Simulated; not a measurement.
Wanted: the native input for a run.

- Task: single point
- Functional: PBE
- Potentials or basis: built-in PAW
- Cutoff: 420 eV (not typed: the program's choice for these potentials)
- k mesh: 8 × 8 × 4
- Occupations: gaussian, width 0.05 eV
- Spin: no spin polarisation
- Hubbard terms: Cr d U = 3 eV
- Hubbard projectors: ortho-atomic (the default)
- Double counting: fll (the default)

CrO2:

```
Cr O
1.0
     2.77988    0.00000    0.00000
    -1.38994    2.40745    0.00000
     0.00000    0.00000    4.48452
Cr O
1 2
Direct
  0.00000 0.00000 0.00000
  0.33333 0.66667 0.25200
  0.66667 0.33333 0.74800
```

Measurements of this composition are mostly on another form, of space group No. 136.

One way to write it, as run:

input.yaml

```yaml
crystal:
  lattice:
    - [2.77987847, 0.0, 0.0]
    - [-1.38993924, 2.40744538, 0.0]
    - [0.0, 0.0, 4.48452094]
  atoms:
    - { symbol: Cr, position: [0.0, 0.0, 0.0] }
    - { symbol: O, position: [0.3333333333, 0.6666666667, 0.252] }
    - { symbol: O, position: [0.6666666667, 0.3333333333, 0.748] }
hamiltonian:
  xc: pbe
  pseudopotentials: { kind: paw }
  hubbard: { sites: [{ species: Cr, l: d, u_eff: 3.0 }] }
kpoints:
  mp_grid: { grid: [8, 8, 4] }
scf:
  occupations: { method: gaussian, width: 0.05 }
output:
  forces: true
  stress: true
  eigenvalues: true
  write_density: true
  write_potential: true
  elf: true
  volumetric_format: npy
```

Potentials or basis: built-in PAW.

Command:

```console
$ dft run input.yaml --threads 2 --pin off --max-ram 5632MiB --backend cpu --events-out ev --progress --plain --runs-dir out
```

It gave:

```yaml
Pressure: -12.8 GPa
Largest_force: 1.856 eV/Å
Band_gap_on_the_k_mesh: none (metal or under the smearing width)
```

Caveat: the pressure holds a Pulay correction of +0.9 GPa for the finite cutoff; the run has no spin polarisation; U without spin polarisation on a metal has little footing; forces of over 1 eV/Å show positions far from the minimum, so gaps and moduli don't describe the material at rest.

It took 1.9 s on 2 threads of Intel(R) Xeon(R) Platinum 8259CL CPU @ 2.50GHz (Skylake/Cascade Lake), with other jobs on the host, peak memory 0.36 GiB.
